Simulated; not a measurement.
# Relaxing iron (simple cubic)

Computed with DFT, PBE, plane waves (420 eV) with PAW, scalar-relativistic.

k-point mesh 13×13×13, Fermi-Dirac smearing 0.1 eV, no spin polarisation. Cell and atoms relax.

Starting structure:

```xyz
1
Lattice="2.3343 0.0000 0.0000 0.0000 2.3343 0.0000 0.0000 0.0000 2.3343" Properties=species:S:1:pos:R:3 pbc="T T T"
Fe    0.0000    0.0000    0.0000
```

Problem. What cell does the relaxation end in?

Solution. Pm-3m with a = 2.269 Å; 11.68 Å³ per atom against 12.72 at the start (-8.1 %).

Problem. How much energy does the relaxation gain?

Solution. 49.9 meV per atom.

Path of the relaxation (the plane waves are chosen anew near the end, which can shift the energy a little):

```
step  E − E(final) (meV/atom)  V (Å³/atom)  P (GPa)  max force (eV/Å)
   0                    49.88       12.719   -14.32             0.000
   1                     8.90       12.110    -6.75             0.000
   2                    -0.34       11.615     1.23             0.000
   3                    -0.57       11.689    -0.08             0.000
   4                    -0.58       11.684     0.00             0.000
   5                     0.00       11.684     0.05             0.000
```

Spin polarisation is off here; a magnetic state may lie lower.

The PBE relaxation behind this needed 9.4 s of wall time on one thread (processor not recorded). The program was a development build.
